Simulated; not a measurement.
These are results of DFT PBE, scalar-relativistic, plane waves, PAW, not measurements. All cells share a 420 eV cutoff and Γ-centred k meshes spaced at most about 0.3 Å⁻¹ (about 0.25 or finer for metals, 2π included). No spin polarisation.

Temperature and zero-point effects are left out.

Compare these two cells of CdIn₂O₂, each relaxed at this level.

A.

```
Cd In O
1.0
     3.41505    0.00000    0.00000
    -1.70752    2.95752    0.00000
     0.00000    0.00000   20.08626
Cd In O
2 4 4
Direct
  0.00000 0.00000 0.00000
  0.00000 0.00000 0.50000
  0.33333 0.66667 0.17816
  0.66667 0.33333 0.67816
  0.33333 0.66667 0.32184
  0.66667 0.33333 0.82184
  0.00000 0.00000 0.13481
  0.00000 0.00000 0.63482
  0.00000 0.00000 0.36518
  0.00000 0.00000 0.86518
```

B.

```
Cd In O
1.0
     3.40623    0.00000    0.00000
    -1.70311    2.94988    0.00000
     0.00000    0.00000   21.07275
Cd In O
2 4 4
Direct
  0.00000 0.00000 0.00000
  0.00000 0.00000 0.50000
  0.66667 0.33333 0.18154
  0.33333 0.66667 0.68154
  0.66667 0.33333 0.31846
  0.33333 0.66667 0.81846
  0.33333 0.66667 0.14064
  0.66667 0.33333 0.64065
  0.33333 0.66667 0.35935
  0.66667 0.33333 0.85935
```

Question: Which form is favoured at zero pressure, and by what margin per atom?

Answer: A is lower, by 40 meV/atom. A has space group P6_3/mmc (No. 194), 20.3 Å³/atom and no gap on its mesh; B has space group P6_3/mmc (No. 194), 21.2 Å³/atom and no gap. Counting O atoms around Cd and In (those within 1.25 times the shortest such distance or 1.15 times the sum of covalent radii, 1.27 where that leaves under three; the shortest distance is added where it exceeds 1.18 times the sum of covalent radii), A has Cd 2 from 2.7 Å, In 3 and B has Cd 6 from 3.6 Å, In 3. In A, around Cd lie 2 O at 2.71 Å; In has 3 O at 2.16 Å; O has 3 In at 2.16 Å and 1 Cd at 2.71 Å. In B, Cd is surrounded by 6 Cd at 3.41 Å and 6 O at 3.56 Å; In is surrounded by 3 O at 2.15 Å; around O lie 3 In at 2.15 Å, 6 O at 3.41 Å and 3 Cd at 3.56 Å. Origin: A, invented, then shaken at random and relaxed again; B, invented.

Weakly bound directions are ill-defined at this level, which has no dispersion term (P6_3/mmc at 21.2 Å³/atom), and this can change margins and order among such cells. Cells relaxed within their symmetry can be saddle points.
